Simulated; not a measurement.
The calculation used DFT PBE, scalar-relativistic, plane waves, PAW. All cells share a 420 eV cutoff and Γ-centred k meshes spaced at most about 0.3 Å⁻¹ (about 0.25 or finer for metals, 2π included). No spin polarisation.

These are static total energies at zero pressure.

Compare these two cells of Al₃C₂, each relaxed at this level.

1.

```
CELL_PARAMETERS angstrom
2.60161 -2.34776 0.00000
2.60161 2.34776 0.00000
-1.24712 0.00000 5.04371
ATOMIC_POSITIONS crystal
Al 0.78510 0.21490 0.50000
Al 0.52779 0.82206 0.87334
Al 0.17794 0.47221 0.12666
C 0.69651 0.68732 0.26556
C 0.31268 0.30349 0.73444
```

2.

```
CELL_PARAMETERS angstrom
1.56903 0.90588 6.73935
-1.56903 0.90588 6.73935
0.00000 -1.81176 6.73935
ATOMIC_POSITIONS crystal
Al 0.00000 0.00000 0.00000
Al 0.22830 0.22830 0.22830
Al 0.77170 0.77170 0.77170
C 0.39540 0.39540 0.39540
C 0.60460 0.60460 0.60460
```

Question: Which is lower in energy, and by how much?

Answer: Cell 2 is lower, by 118 meV/atom. Cell 1 has space group C2 (No. 5), 12.3 Å³/atom and no gap on its mesh; cell 2 has the anti-tetradymite type, space group R-3m (No. 166), 11.5 Å³/atom and no gap. Counting C atoms around Al (those within 1.25 times the shortest such distance or 1.15 times the sum of covalent radii; a slash parts the counts of unlike sites), cell 1 has Al 3/4 and cell 2 has Al 3/6. Even the lower one lies +0.16 eV/atom against the reference forms of the elements (uncorrected), so neither is stable at this level. In cell 1, Al on a site of symmetry 2 is surrounded by 2 C at 2.04 Å and 2 C at 2.19 Å; Al on a site of symmetry 1 has 2 C at 1.98–2.00 Å and 1 C at 2.14 Å; C is surrounded by 5 Al at 1.98–2.19 Å. In cell 2, around Al on a site of symmetry -3m lie 6 C at 2.20 Å; Al on a site of symmetry 3m is surrounded by 3 C at 2.01 Å; around C lie 3 Al at 2.01 Å and 3 Al at 2.20 Å. Origin: cell 1, invented, then shaken at random and relaxed again; cell 2, invented. Shaken at random and relaxed again, cell 2 came back.

No dispersion correction is applied, so the spacing and binding between layers, chains or molecules are poorly described (R-3m), and this can change margins and order among such cells. In C2, R-3m an odd number of electrons in the primitive cell allows no gap without spin; a larger cell or a magnetic state could open one. Cells without such a test can be saddle points.
